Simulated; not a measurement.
All numbers below come from an electronic-structure code, DFT PBE, scalar-relativistic, plane waves, PAW. All cells share a 420 eV cutoff and Γ-centred k meshes spaced at most about 0.3 Å⁻¹ (about 0.25 or finer for metals, 2π included). No spin polarisation.

Temperature and zero-point effects are left out.

Compare these two cells of Sn₂Te₃Se, each relaxed at this level.

A.

```
CELL_PARAMETERS angstrom
2.86795 1.65581 6.15477
-2.86795 1.65581 6.15477
0.00000 -3.31163 6.15477
ATOMIC_POSITIONS crystal
Sn 0.65771 0.65771 0.65771
Sn 0.34229 0.34229 0.34229
Te 0.00000 0.00000 0.00000
Te 0.83085 0.83085 0.83085
Te 0.16915 0.16915 0.16915
Se 0.50000 0.50000 0.50000
```

B.

```
CELL_PARAMETERS angstrom
3.96920 2.29162 3.65626
-3.96920 2.29162 3.65626
0.00000 -4.58324 3.65626
ATOMIC_POSITIONS crystal
Sn 0.65049 0.65049 0.65049
Sn 0.34951 0.34951 0.34951
Te 0.00000 0.50000 0.00000
Te 0.50000 0.00000 0.00000
Te 0.00000 0.00000 0.50000
Se 0.00000 0.00000 0.00000
```

Task: Which form is favoured at zero pressure, and by what margin per atom?

Result: A is lower, by 17 meV/atom. A has space group R-3m (No. 166), 29.2 Å³/atom and no gap on its mesh; B has space group R-3m (No. 166), 33.3 Å³/atom and no gap. Counting Se or Te atoms around Sn (for each partner element, those within 1.25 times its shortest distance or 1.15 times the sum of covalent radii, where it is the nearest in units of that sum or under 1.3), A has Sn 5 and B has Sn 3. The denser one is the lower, and pressure would at first widen the difference. Even the lower one lies +0.09 eV/atom against the reference forms of the elements (uncorrected), so neither is stable at this level. In A, Sn has 1 Se at 2.91 Å, 4 Te at 3.20–3.32 Å and 3 Sn at 3.33 Å; Te on a site of symmetry -3m has 2 Te at 3.12 Å and 6 Sn at 3.32 Å; around Se lie 2 Sn at 2.91 Å and 6 Te at 3.31 Å; 1 more site not described. In B, Sn is surrounded by 3 Te at 3.05 Å and 1 Sn at 3.30 Å; Te has 2 Se at 2.93 Å and 2 Sn at 3.05 Å; Se is surrounded by 6 Te at 2.93 Å. Both come from invented guesses. The lowest form computed isn't among them: it has space group P-3m1 (No. 164), 30.3 Å³/atom and lies 160 meV/atom below the best shown.

The k mesh leaves some 4 meV/atom of noise in the energy of each metallic cell. These runs have no spin–orbit coupling, which can matter for Te. The zero gap of R-3m at 33.3 Å³/atom may come from the functional, which often closes small gaps. Cells relaxed within their symmetry can be saddle points. Some candidate types were left out of the draw beforehand, so a known form may be missing.
